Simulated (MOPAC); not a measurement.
# PM7 on CdI2: a test of settings

Which settings matter? One reference run, then one change at a time; some changes are unwise on purpose.

Computed with MOPAC 23.2.5 (PM7, atoms fixed, no spin polarisation, unless a step's input says otherwise).

## Step 1: The structure to begin with

The structure is trigonal, space group R3m (No. 160). The conventional cell has a = 4.127 Å, b = 4.127 Å, c = 21.726 Å, α = 90.00°, β = 90.00°, γ = 120.00°. Around Cd (site symmetry 3m) lie 6 I at 3.04 Å. I (site symmetry 3m) has 3 Cd at 3.04 Å in its first shell of neighbours.

As a file:

```
Cd I
1.0
     2.06349    1.19136    7.24194
    -2.06349    1.19136    7.24194
     0.00000   -2.38271    7.24194
Cd I
1 2
Direct
  0.00004 0.00004 0.00004
  0.42010 0.42010 0.42010
  0.24653 0.24653 0.24653
```

The structure type (3R (MoS2) bulk) is imposed and need not be the compound's stable one.

## Step 2: The reference run

The gap of PM6 and PM7 is a difference of Hartree-Fock-like orbital energies, with no screening; it often comes out too large, and it hangs on the parameters.

Contents of run.mop:

```
PM7 1SCF GRADIENTS AUX(PRECISION=6) THREADS=1
crystal as a cluster of 3x3x1 conventional cells

Cd 2.063492 1 1.191357 1 -14.483012 1
I 2.063492 1 1.191357 1 -5.356857 1
I 2.063492 1 1.191357 1 -9.127887 1
Cd 0.000000 1 4.765430 1 -14.483012 1
I -0.000000 1 4.765430 1 -5.356857 1
I 0.000000 1 4.765430 1 -9.127887 1
Cd -0.000000 1 2.382715 1 -7.241073 1
I 0.000000 1 2.382715 1 -19.840735 1
I 0.000000 1 2.382715 1 -1.885948 1
Cd -0.000000 1 0.000000 1 -21.724951 1
I 0.000000 1 0.000000 1 -12.598796 1
I 0.000000 1 0.000000 1 -16.369826 1
Cd -2.063492 1 8.339502 1 -14.483012 1
I -2.063492 1 8.339502 1 -5.356857 1
I -2.063492 1 8.339502 1 -9.127887 1
Cd -2.063492 1 5.956787 1 -7.241073 1
I -2.063492 1 5.956787 1 -19.840735 1
I -2.063492 1 5.956787 1 -1.885948 1
Cd -2.063492 1 3.574072 1 -21.724951 1
I -2.063492 1 3.574072 1 -12.598796 1
I -2.063492 1 3.574072 1 -16.369826 1
Cd -4.126983 1 9.530859 1 -7.241073 1
I -4.126983 1 9.530859 1 -19.840735 1
I -4.126983 1 9.530859 1 -1.885948 1
Cd -4.126983 1 7.148144 1 -21.724951 1
I -4.126983 1 7.148144 1 -12.598796 1
I -4.126983 1 7.148144 1 -16.369826 1
Cd 6.190475 1 1.191357 1 -14.483012 1
I 6.190475 1 1.191357 1 -5.356857 1
I 6.190475 1 1.191357 1 -9.127887 1
Cd 4.126983 1 4.765430 1 -14.483012 1
I 4.126983 1 4.765430 1 -5.356857 1
I 4.126983 1 4.765430 1 -9.127887 1
Cd 4.126983 1 2.382715 1 -7.241073 1
I 4.126983 1 2.382715 1 -19.840735 1
I 4.126983 1 2.382715 1 -1.885948 1
Cd 4.126983 1 0.000000 1 -21.724951 1
I 4.126983 1 0.000000 1 -12.598796 1
I 4.126983 1 0.000000 1 -16.369826 1
Cd 2.063492 1 8.339502 1 -14.483012 1
I 2.063492 1 8.339502 1 -5.356857 1
I 2.063492 1 8.339502 1 -9.127887 1
Cd 2.063492 1 5.956787 1 -7.241073 1
I 2.063492 1 5.956787 1 -19.840735 1
I 2.063492 1 5.956787 1 -1.885948 1
Cd 2.063492 1 3.574072 1 -21.724951 1
I 2.063492 1 3.574072 1 -12.598796 1
I 2.063492 1 3.574072 1 -16.369826 1
Cd 0.000000 1 9.530859 1 -7.241073 1
I 0.000000 1 9.530859 1 -19.840735 1
I -0.000000 1 9.530859 1 -1.885948 1
Cd 0.000000 1 7.148144 1 -21.724951 1
I 0.000000 1 7.148144 1 -12.598796 1
I 0.000000 1 7.148144 1 -16.369826 1
Cd 10.317458 1 1.191357 1 -14.483012 1
I 10.317458 1 1.191357 1 -5.356857 1
I 10.317458 1 1.191357 1 -9.127887 1
Cd 8.253966 1 4.765430 1 -14.483012 1
I 8.253966 1 4.765430 1 -5.356857 1
I 8.253966 1 4.765430 1 -9.127887 1
Cd 8.253966 1 2.382715 1 -7.241073 1
I 8.253966 1 2.382715 1 -19.840735 1
I 8.253966 1 2.382715 1 -1.885948 1
Cd 8.253966 1 0.000000 1 -21.724951 1
I 8.253966 1 0.000000 1 -12.598796 1
I 8.253966 1 0.000000 1 -16.369826 1
Cd 6.190475 1 8.339502 1 -14.483012 1
I 6.190475 1 8.339502 1 -5.356857 1
I 6.190475 1 8.339502 1 -9.127887 1
Cd 6.190475 1 5.956787 1 -7.241073 1
I 6.190475 1 5.956787 1 -19.840735 1
I 6.190475 1 5.956787 1 -1.885948 1
Cd 6.190475 1 3.574072 1 -21.724951 1
I 6.190475 1 3.574072 1 -12.598796 1
I 6.190475 1 3.574072 1 -16.369826 1
Cd 4.126983 1 9.530859 1 -7.241073 1
I 4.126983 1 9.530859 1 -19.840735 1
I 4.126983 1 9.530859 1 -1.885948 1
Cd 4.126983 1 7.148144 1 -21.724951 1
I 4.126983 1 7.148144 1 -12.598796 1
I 4.126983 1 7.148144 1 -16.369826 1
Tv -6.190475 1 10.722217 1 0.000000 1
Tv 12.380949 1 0.000000 1 0.000000 1
Tv 0.000000 1 0.000000 1 -21.725817 1
```

Launch:

```bash
mopac run.mop
```

What it wrote:

```text
be used
 *  1SCF       - DO 1 SCF AND THEN STOP
 *  THREADS=1  - MULTI-THREADING NOT USED
 *  T=         - A TIME OF 172800.0 SECONDS REQUESTED
 *  DUMP=N     - RESTART FILE WRITTEN EVERY 7200.0 SECONDS REQUESTED
 *  AUX        - OUTPUT AUXILIARY INFORMATION
 *  GRADIENTS  - ALL GRADIENTS TO BE PRINTED
 *******************************************************************************
PM7 1SCF GRADIENTS AUX(PRECISION=6) THREADS=1
 crystal as a cluster of 3x3x1 conventional cells

   ATOM   CHEMICAL          X               Y               Z
  NUMBER   SYMBOL      (ANGSTROMS)     (ANGSTROMS)     (ANGSTROMS)

     1      Cd          2.06349200  *   1.19135700  * -14.48301200  *
     2       I          2.06349200  *   1.19135700  *  -5.35685700  *
     3       I          2.06349200  *   1.19135700  *  -9.12788700  *
[... 80 lines of this table left out ...]
    84      Tv          0.00000000  *   0.00000000  * -21.72581700  *

                   THE SYSTEM IS A SOLID

                UNIT CELL TRANSLATION VECTORS

              X                Y              Z
    T1 =    -6.1904750     10.7222170      0.0000000
    T2 =    12.3809490      0.0000000      0.0000000
    T3 =     0.0000000      0.0000000    -21.7258170

          CARTESIAN COORDINATES

    NO.       ATOM           X           Y           Z

     1        Cd          2.0635      1.1914    -14.4830
     2         I          2.0635      1.1914     -5.3569
     3         I          2.0635      1.1914     -9.1279
[... 77 lines of this table left out ...]
    81         I          4.1270      7.1481    -16.3698

 General Reference for PM7:
 "Optimization of Parameters for Semiempirical Methods VI: More Modifications to the
 NDDO Approximations and Re-optimization of Parameters", J. J. P. Stewart, J. Mol. Mod., 1:32, 19 (2013)

           Empirical Formula: Cd27 I54  =    81 atoms

      RHF CALCULATION, NO. OF DOUBLY OCCUPIED LEVELS = 216

                   THE SYSTEM IS A SOLID

                UNIT CELL TRANSLATION VECTORS

              X                Y              Z
    T1 =    -6.1904750     10.7222170      0.0000000
    T2 =    12.3809490      0.0000000      0.0000000
    T3 =     0.0000000      0.0000000    -21.7258170

 -------------------------------------------------------------------------------
 PM7 1SCF GRADIENTS AUX(PRECISION=6) THREADS=1
 crystal as a cluster of 3x3x1 conventional cells

     1SCF WAS SPECIFIED, SO BFGS WAS NOT USED
     SCF FIELD WAS ACHIEVED

                              PM7 CALCULATION
                                                       MOPAC v23.2.5 Linux

          FINAL HEAT OF FORMATION =       -760.83711 KCAL/MOL =   -3183.34248 KJ/MOL
          H.o.F. per unit cell    =        -28.17915 KCAL, for 27 unit cells, unit cell = Cd1 I2

          GRADIENT NORM           =        140.09107          =       15.56567 PER ATOM
          IONIZATION POTENTIAL    =          9.260524 EV
          HOMO LUMO ENERGIES (EV) =         -9.261 -3.426
          NO. OF FILLED LEVELS    =        216
          MOLECULAR WEIGHT        =       9887.9130         POINT GROUP:  C1

          VOLUME OF UNIT CELL     =       2884.129 CUBIC ANGSTROMS

          DENSITY                 =          5.693 GRAMS/CC
                              A   =         12.381 ANGSTROMS
                              B   =         12.381 ANGSTROMS
                              C   =         21.726 ANGSTROMS
                            ALPHA =         90.000 DEGREES
                            BETA  =         90.000 DEGREES
                            GAMMA =        120.000 DEGREES

           Pressure required to constrain translation vectors
           Tv(  82)  Pressure:   1.19 GPa
           Tv(  83)  Pressure:   1.19 GPa
           Tv(  84)  Pressure:   4.90 GPa

           Stress tensor in GPa using Voigt notation (xx, yy, zz, yz, xz, xy):
               -1.193    -1.193    -2.404     0.000    -0.132    -0.000

          SCF CALCULATIONS        =          1

          WALL-CLOCK TIME         =     16.826 SECONDS
          COMPUTATION TIME        =     16.815 SECONDS

          LARGEST ATOMIC GRADIENTS

          Atom     Label                     Cartesian Gradients           Cartesian Coordinates       |Gradient|
                                           X          Y          Z        X          Y          Z

[... 6 lines left out ...]
       FINAL  POINT  AND  DERIVATIVES
[... 158 lines left out ...]
    157         53  I    CARTESIAN X     0.000000      0.000869  KCAL/ANGSTROM
    158         53  I    CARTESIAN Y     7.148144      0.000805  KCAL/ANGSTROM
    159         53  I    CARTESIAN Z   -12.598796    -10.980640  KCAL/ANGSTROM
    160         54  I    CARTESIAN X     0.000000      0.000886  KCAL/ANGSTROM
    161         54  I    CARTESIAN Y     7.148144      0.000827  KCAL/ANGSTROM
    162         54  I    CARTESIAN Z   -16.369826     11.020812  KCAL/ANGSTROM
    163         55 Cd    CARTESIAN X    10.317458      0.009001  KCAL/ANGSTROM
    164         55 Cd    CARTESIAN Y     1.191357      0.008962  KCAL/ANGSTROM
    165         55 Cd    CARTESIAN Z   -14.483012     -0.040215  KCAL/ANGSTROM
    166         56  I    CARTESIAN X    10.317458      0.000595  KCAL/ANGSTROM
    167         56  I    CARTESIAN Y     1.191357     -0.002997  KCAL/ANGSTROM
    168         56  I    CARTESIAN Z    -5.356857    -10.967692  KCAL/ANGSTROM
    169         57  I    CARTESIAN X    10.317458     -0.015395  KCAL/ANGSTROM
    170         57  I    CARTESIAN Y     1.191357     -0.012061  KCAL/ANGSTROM
    171         57  I    CARTESIAN Z    -9.127887     11.007905  KCAL/ANGSTROM
    172         58 Cd    CARTESIAN X     8.253966      0.009920  KCAL/ANGSTROM
    173         58 Cd    CARTESIAN Y     4.765430      0.010392  KCAL/ANGSTROM
    174         58 Cd    CARTESIAN Z   -14.483012     -0.040225  KCAL/ANGSTROM
    175         59  I    CARTESIAN X     8.253966      0.001398  KCAL/ANGSTROM
    176         59  I    CARTESIAN Y     4.765430     -0.001944  KCAL/ANGSTROM
    177         59  I    CARTESIAN Z    -5.356857    -10.967382  KCAL/ANGSTROM
    178         60  I    CARTESIAN X     8.253966     -0.014578  KCAL/ANGSTROM
    179         60  I    CARTESIAN Y     4.765430     -0.011042  KCAL/ANGSTROM
    180         60  I    CARTESIAN Z    -9.127887     11.007596  KCAL/ANGSTROM
    181         61 Cd    CARTESIAN X     8.253966     -0.002535  KCAL/ANGSTROM
    182         61 Cd    CARTESIAN Y     2.382715     -0.002099  KCAL/ANGSTROM
    183         61 Cd    CARTESIAN Z    -7.241073     -0.040181  KCAL/ANGSTROM
    184         62  I    CARTESIAN X     8.253966      0.
[...]
.59879600  *
    12       I          0.00000000  *   0.00000000  * -16.36982600  *
    13      Cd         -2.06349200  *   8.33950200  * -14.48301200  *
    14       I         -2.06349200  *   8.33950200  *  -5.35685700  *
[... 69 lines of this table left out ...]
    84      Tv          0.00000000  *   0.00000000  * -21.72581700  *

                             CARTESIAN COORDINATES

   1   Cd        2.063492000     1.191357000   -14.483012000
   2    I        2.063492000     1.191357000    -5.356857000
   3    I        2.063492000     1.191357000    -9.127887000
[... 77 lines of this table left out ...]
  81    I        4.126983000     7.148144000   -16.369826000

           Empirical Formula: Cd27 I54  =    81 atoms

                  EIGENVALUES
 -26.02272 -25.89773 -25.89773 -25.33087 -25.33087 -25.33087 -25.33087 -25.33087
 -25.33087 -24.56329 -24.56329 -24.56329 -24.56329 -24.56329 -24.56329 -24.55755
 -24.55755 -24.55755 -24.55755 -24.55755 -24.55755 -24.53172 -24.53171 -24.53171
[... 71 lines of this table left out ...]
 129.41125 129.41125

              NET ATOMIC CHARGES AND DIPOLE CONTRIBUTIONS

  ATOM NO.   TYPE          CHARGE      No. of ELECS.   s-Pop       p-Pop       d-Pop
    1         Cd           0.343733        1.6563     0.57860     1.07767
    2          I          -0.169935        7.1699     1.89189     5.27103     0.00701
    3          I          -0.173799        7.1738     1.89247     5.27432     0.00700
[... 77 lines of this table left out ...]
   81          I          -0.173798        7.1738     1.89247     5.27432     0.00700

          ATOMIC ORBITAL ELECTRON POPULATIONS

     Atom    s        px        py        pz      x^2-y^2     xz        z^2       yz        xy
    1 Cd   0.57860   0.34660   0.34660   0.38446
    2  I   1.89189   1.75195   1.75195   1.76714   0.00112   0.00149   0.00179   0.00149   0.00112
    3  I   1.89247   1.75317   1.75317   1.76798   0.00111   0.00149   0.00179   0.00149   0.00111
[... 77 lines of this table left out ...]
   81  I   1.89247   1.75317   1.75317   1.76798   0.00111   0.00149   0.00179   0.00149   0.00111

 **********************
 *                    *
 * JOB ENDED NORMALLY *
 *                    *
 **********************

 TOTAL JOB TIME:            16.93 SECONDS

 == MOPAC DONE ==
```

Wall time 17 s (1 thread of Arm Neoverse V2, shared host); peak memory 0.097 GiB.

Gap 5.83 eV. The 81 atoms of the cluster fold only a few k-points onto the zone centre, so gap and energy may not be converged in the cluster's size.

## Step 3: Change: CUTOFP = 40

Edit run.mop of step 2 so:

```diff
@@ -1,2 +1,2 @@
-PM7 1SCF GRADIENTS AUX(PRECISION=6) THREADS=1
+PM7 1SCF CUTOFP=40 GRADIENTS AUX(PRECISION=6) THREADS=1
 crystal as a cluster of 3x3x1 conventional cells
```

Launch:

```bash
mopac run.mop
```

What it wrote:

```text
be used
 *  1SCF       - DO 1 SCF AND THEN STOP
 *  THREADS=1  - MULTI-THREADING NOT USED
 *  T=         - A TIME OF 172800.0 SECONDS REQUESTED
 *  DUMP=N     - RESTART FILE WRITTEN EVERY 7200.0 SECONDS REQUESTED
 *  CUTOFP=    - CUTOFF FOR POLYMER ELECTROSTATICS = 40.00A
 *  AUX        - OUTPUT AUXILIARY INFORMATION
 *  GRADIENTS  - ALL GRADIENTS TO BE PRINTED
 *******************************************************************************
PM7 1SCF CUTOFP=40 GRADIENTS AUX(PRECISION=6) THREADS=1
 crystal as a cluster of 3x3x1 conventional cells

   ATOM   CHEMICAL          X               Y               Z
  NUMBER   SYMBOL      (ANGSTROMS)     (ANGSTROMS)     (ANGSTROMS)

     1      Cd          2.06349200  *   1.19135700  * -14.48301200  *
     2       I          2.06349200  *   1.19135700  *  -5.35685700  *
     3       I          2.06349200  *   1.19135700  *  -9.12788700  *
[... 80 lines of this table left out ...]
    84      Tv          0.00000000  *   0.00000000  * -21.72581700  *

                   THE SYSTEM IS A SOLID

                UNIT CELL TRANSLATION VECTORS

              X                Y              Z
    T1 =    -6.1904750     10.7222170      0.0000000
    T2 =    12.3809490      0.0000000      0.0000000
    T3 =     0.0000000      0.0000000    -21.7258170

          CARTESIAN COORDINATES

    NO.       ATOM           X           Y           Z

     1        Cd          2.0635      1.1914    -14.4830
     2         I          2.0635      1.1914     -5.3569
     3         I          2.0635      1.1914     -9.1279
[... 77 lines of this table left out ...]
    81         I          4.1270      7.1481    -16.3698

 General Reference for PM7:
 "Optimization of Parameters for Semiempirical Methods VI: More Modifications to the
 NDDO Approximations and Re-optimization of Parameters", J. J. P. Stewart, J. Mol. Mod., 1:32, 19 (2013)

           Empirical Formula: Cd27 I54  =    81 atoms

      RHF CALCULATION, NO. OF DOUBLY OCCUPIED LEVELS = 216

                   THE SYSTEM IS A SOLID

                UNIT CELL TRANSLATION VECTORS

              X                Y              Z
    T1 =    -6.1904750     10.7222170      0.0000000
    T2 =    12.3809490      0.0000000      0.0000000
    T3 =     0.0000000      0.0000000    -21.7258170

 -------------------------------------------------------------------------------
 PM7 1SCF CUTOFP=40 GRADIENTS AUX(PRECISION=6) THREADS=1
 crystal as a cluster of 3x3x1 conventional cells

     1SCF WAS SPECIFIED, SO BFGS WAS NOT USED
     SCF FIELD WAS ACHIEVED

                              PM7 CALCULATION
                                                       MOPAC v23.2.5 Linux

          FINAL HEAT OF FORMATION =       -761.86548 KCAL/MOL =   -3187.64515 KJ/MOL
          H.o.F. per unit cell    =        -28.21724 KCAL, for 27 unit cells, unit cell = Cd1 I2

[... 4 lines left out ...]
          MOLECULAR WEIGHT        =       9887.9130         POINT GROUP:  C1
[... 35 lines left out ...]
       FINAL  POINT  AND  DERIVATIVES
[... 193 lines left out ...]
                             CARTESIAN COORDINATES

   1   Cd        2.063492000     1.191357000   -14.483012000
   2    I        2.063492000     1.191357000    -5.356857000
   3    I        2.063492000     1.191357000    -9.127887000
[... 77 lines of this table left out ...]
  81    I        4.126983000     7.148144000   -16.369826000

           Empirical Formula: Cd27 I54  =    81 atoms

                  EIGENVALUES
 -26.02148 -25.89648 -25.89648 -25.33015 -25.33015 -25.33015 -25.33015 -25.33015
 -25.33015 -24.56253 -24.56253 -24.56253 -24.56253 -24.56253 -24.56253 -24.55680
 -24.55680 -24.55680 -24.55680 -24.55680 -24.55680 -24.53098 -24.53098 -24.53097
[... 71 lines of this table left out ...]
 129.42033 129.42033

              NET ATOMIC CHARGES AND DIPOLE CONTRIBUTIONS

  ATOM NO.   TYPE          CHARGE      No. of ELECS.   s-Pop       p-Pop       d-Pop
    1         Cd           0.345545        1.6545     0.57727     1.07718
    2          I          -0.170864        7.1709     1.89191     5.27194     0.00701
    3          I          -0.174682        7.1747     1.89249     5.27519     0.00700
[... 77 lines of this table left out ...]
   81          I          -0.174681        7.1747     1.89249     5.27519     0.00700

          ATOMIC ORBITAL ELECTRON POPULATIONS

     Atom    s        px        py        pz      x^2-y^2     xz        z^2       yz        xy
    1 Cd   0.57727   0.34646   0.34646   0.38427
    2  I   1.89191   1.75227   1.75227   1.76741   0.00112   0.00149   0.00179   0.00149   0.00112
    3  I   1.89249   1.75348   1.75348   1.76823   0.00111   0.00149   0.00179   0.00149   0.00111
[... 77 lines of this table left out ...]
   81  I   1.89249   1.75348   1.75348   1.76823   0.00111   0.00149   0.00179   0.00149   0.00111

 **********************
 *                    *
 * JOB ENDED NORMALLY *
 *                    *
 **********************

 TOTAL JOB TIME:            18.58 SECONDS

 == MOPAC DONE ==
```

Wall time 19 s (1 thread of Arm Neoverse V2, shared host); peak memory 0.098 GiB.

Against the reference run the gap moves by +0.01 eV and the energy by -0.6 meV/atom.

[end of part 1 of 2]
